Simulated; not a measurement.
**B2O3 (I4_1/amd) at 2 levels of theory**

One geometry, relaxed with PBE; plane waves with PAW potentials, scalar-relativistic. No spin polarisation. Gaps are the least over mesh and band path; pressure is positive in compression.

```xyz
10
Lattice="-2.3642 2.3642 8.1147 2.3642 -2.3642 8.1147 2.3642 2.3642 -8.1147" Properties=species:S:1:pos:R:3 pbc="T T T"
B     0.0000    0.0000    1.3567
B     0.0000    2.3642    5.4141
B     0.0000    0.0000   14.8728
B     0.0000    2.3642    2.7006
O     0.0000    0.0000    0.0000
O     0.0000    1.1821    2.0287
O     0.0000    3.5463    2.0287
O    -1.1821    2.3642    6.0861
O     1.1821    2.3642    6.0861
O     0.0000    2.3642    4.0574
```

| level | cutoff (eV) | k mesh | gap (eV) | pressure (GPa) |
| --- | --- | --- | --- | --- |
| PBE | 420 | 8×8×8 | 4.75 | 0.0 |

**Question.** What comes out on the same cell with r2SCAN?

**Answer.**
```csv
level,cutoff (eV),k mesh,gap (eV),pressure (GPa)
r2SCAN,500,8×8×8,5.42,-2.1
```

Another cell of B2O3 relaxed alike, in C2, lies 116 meV/atom lower, so this cell isn't the stable form at this level.

The cell was found from a structure generator's guess, not taken from experiment.

Wall times with 10 atoms in the input, where recorded: PBE cell relaxation (2 runs), 51 s to 3.4 min each; PBE single point, 3.7 min; r2SCAN single point, 5.4 min. They ran on one thread of Arm Neoverse V1 or Intel Xeon at 2.7 GHz. Each time covers all that its run computed. The hosts were shared with other jobs. The program was a development build.
